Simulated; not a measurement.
Surface calculation: fcc Cs (111), 3 layers

The slab is cut from the fcc crystal, which needn't be the stable phase, as relaxed on PAW files (110.45 Å³/atom), with 20 Å of vacuum and a dipole correction:

```xyz
3
Lattice="5.3855 0.0000 0.0000 -2.6927 4.6640 0.0000 0.0000 0.0000 28.7944" Properties=species:S:1:pos:R:3 pbc="T T T"
Cs    0.0000    1.5547   10.0000
Cs    0.0000    4.6640   14.3972
Cs    2.6927    3.1093   18.7944
```

Computed with an electronic-structure code; functional PBEsol, scalar-relativistic. Settings: a Γ-centred 7×7×1 k mesh, Fermi–Dirac smearing of 0.1 eV, no spin polarisation. Methods: LAPW: all electrons, basis error target 1 meV/atom; PAW: frozen-core files, cutoff 420 eV.

The bulk energy comes from a cell in the slab's orientation on a 7×7×3 mesh. The surface energy is (E(slab) − N·E(bulk))/2A at zero smearing, the mean of both faces; thin slabs carry quantum-size effects.

Spin–orbit coupling is left out, which matters for the heavy atoms. The PAW files were made under PBE. The cell is 1×1, so reconstructions are forbidden, and in slabs of four or five layers the relaxations can be far larger than at a real surface.

Q: As cut, the LAPW slab lies 0.231 eV above 3 atoms of bulk. What surface energy is that?

A: Over two faces of 25.12 Å² it is 4.6 meV/Å², and times 16.02 J/m² per eV/Å² that gives γ = 0.074 J/m².

Q: What do relaxation and the other method give, and what work function comes out?

A: 

| method | γ as cut (J/m²) | γ relaxed (J/m²) | Φ as cut (eV) | Φ relaxed (eV) |
| --- | --- | --- | --- | --- |
| LAPW | 0.074 | 0.074 | 2.12 | 2.12 |
| PAW | 0.074 | 0.074 | 2.12 | 2.12 |

Q: How do the spacings between the planes relax?

A: From the bottom face up: d12 0.0 % of 4.397 Å, d23 0.0 % of 4.397 Å.

Q: What changes if the images along the normal are cut off in place of the dipole correction?

A: LAPW then gives: no gap, work function 2.12 eV; PAW: no gap, work function 2.12 eV.

Q: What changes if the vacuum is set to 9 Å?

A: LAPW then gives: no gap, work function 2.01 eV; PAW: no gap, work function 2.10 eV. The program warns that the vacuum is too thin.

Q: In the relaxed 1×1 cell, replace the outer, then the middle Cs by Ba, which changes a whole layer. What shift does this Z+1 picture give?

A: E(outer) − E(middle) = +0.20 eV by LAPW and +0.20 eV by PAW; a positive value puts the surface line at higher binding energy.

Time and hardware: 14 timed runs behind this (inputs of 3 atoms) needed 3.7 to 15 s of wall time each (median 6.3 s), on one thread of Intel Xeon Platinum 8488C (Sapphire Rapids). Launch command: `dft run input.yaml --threads 1 --pin off --max-ram 3584MiB --backend cpu --events-out ev --progress --plain --runs-dir out`. The hosts were shared, and the program was a development build.
